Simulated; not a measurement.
Energy ranking of Rb4ErP structures

Computed with DFT PBE, scalar-relativistic, plane waves, PAW, and for the lanthanide a 4f-in-core norm-conserving potential. All cells share a 770 eV cutoff and Γ-centred k meshes spaced at most about 0.3 Å⁻¹ (about 0.25 or finer for metals, 2π included). No spin polarisation.

Formation energies are uncorrected and refer to the elements' standard structures at the same level. The references include black phosphorus.

All energies are static (0 K, no zero-point motion). Larger cells and other orderings weren't all tried, so the list isn't exhaustive. The reference form of P is held partly by dispersion forces, which this level lacks.

Invented guesses were relaxed alike, and ends that match in structure were merged. ΔE counts from the first row. Coordination counts Er or Rb atoms around P (for each partner element, those within 1.25 times its shortest distance or 1.15 times the sum of covalent radii, where it is the nearest in units of that sum or under 1.3; a plus sign parts groups by distance over the sum of covalent radii; the shortest distance is added where it exceeds 1.18 times the sum of covalent radii). The ends were matched against large subsets of the Crystallography Open Database and the Materials Project, so a missing match doesn't prove that a structure is unreported.

```
#          reached from  type and space group  atoms  Å³/atom     coordination  ΔE (meV/atom)  gap on mesh (eV)  in databases
1           random cell      P4/mmm (No. 123)      6     80.7            P 2+4              0              0.00      no match
2  LuInNi4 type (F-43m)       F-43m (No. 216)      6     48.4  P 12 from 4.3 Å            825              0.00      no match
3           random cell      I4/mmm (No. 139)      6     61.4              P 4            845              0.00      no match
```

The lowest: Space group P4/mmm (No. 123), tetragonal, a = 9.608 Å, c = 5.245 Å. Rb has 1 P at 3.41 Å, 2 Er at 4.30 Å and 4 Rb at 4.79–4.82 Å; Er has 2 P at 2.62 Å and 8 Rb at 4.30 Å; P is surrounded by 2 Er at 2.62 Å and 4 Rb at 3.41 Å. Its energy over the elements is −0.04 eV/atom. A negative formation energy is needed for stability but isn't enough: competing phases decide. An observed structure of this formula, if there is one, may be missing.

```
Rb Er P
1.0
     9.60755    0.00000    0.00000
     0.00000    9.60755    0.00000
     0.00000    0.00000    5.24509
Rb Er P
4 1 1
Direct
  0.75072 0.75072 0.50000
  0.24927 0.24927 0.50000
  0.24927 0.75072 0.50000
  0.75072 0.24927 0.50000
  0.50000 0.50000 0.00000
  0.50000 0.50000 0.50000
```

The second: Space group F-43m (No. 216), cubic, a = 10.515 Å. Around Rb lie 6 Rb at 3.62–3.81 Å, 3 P at 4.35 Å and 3 Er at 4.37 Å; Er has 12 Rb at 4.37 Å and 4 P at 4.55 Å; P has 12 Rb at 4.35 Å and 4 Er at 4.55 Å. Counting Er or Rb atoms around P, the first has P 2+4 and the second has P 12 from 4.3 Å. Cells relaxed within their symmetry can be saddle points.

```cif
data_structure
_symmetry_space_group_name_H-M 'F-43m'
_symmetry_Int_Tables_number 216
_cell_length_a 10.5153
_cell_length_b 10.5153
_cell_length_c 10.5153
_cell_angle_alpha 90.000
_cell_angle_beta 90.000
_cell_angle_gamma 90.000
_cell_volume 1162.69
loop_
_atom_site_label
_atom_site_type_symbol
_atom_site_symmetry_multiplicity
_atom_site_Wyckoff_symbol
_atom_site_fract_x
_atom_site_fract_y
_atom_site_fract_z
_atom_site_occupancy
Rb1 Rb 16 e 0.12175 0.12175 0.87825 1
Er1 Er 4 b 0.50000 0.00000 0.00000 1
P1 P 4 c 0.25000 0.25000 0.25000 1
```

Some types were kept out of the candidates beforehand, so the set may lack a known form.

The lanthanide is trivalent by construction, without f bands, f moments or other valences. The reference runs of the other elements, and any phases without the lanthanide, used 420 eV, which shifts energies against them by under 10 meV/atom. The lanthanide's reference is the lowest of its hcp, dhcp and fcc cells.
